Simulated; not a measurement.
Ribbons are cut from the relaxed Te2Mo monolayer (P-6m2, bond 2.74 Å, gap on the mesh 1.08 eV); N counts dimer lines (armchair) or zigzag chains, and the edge energy is per length, the mean of both edges over the sheet.

These are results of DFT PBE, scalar-relativistic, plane waves, PAW, not measurements.

Cutoff 420 eV, Gaussian smearing of 0.05 eV, energies at zero smearing, symmetry of each start kept, no spin polarisation.

Q: Order these by edge energy, lowest first.
A. armchair, N = 7
B. zigzag, N = 4

A: A (0.425 eV/Å), B (0.455 eV/Å).

```json
{"start": "zigzag, N = 4", "atoms": "12", "k mesh": "1×1×15", "edge energy (eV/Å)": "0.455", "period (Å)": "3.498", "gap on the mesh (eV)": "0.08"}
{"start": "armchair, N = 7", "atoms": "21", "k mesh": "1×1×6", "edge energy (eV/Å)": "0.425", "period (Å)": "6.099", "gap on the mesh (eV)": "0.06"}
```

Spin-orbit coupling is left out, which matters for the bands of heavy elements. An odd mesh misses points on the zone edge, so a gap read on it can be too wide.

Gaps under about 0.2 eV rest on few k points and may close between them. Edges run without spin may have a lower magnetic state.

Cost: 2 runs of about 85 core-minutes in all, on Intel Xeon Platinum 8259CL (Skylake/Cascade Lake) (shared hosts).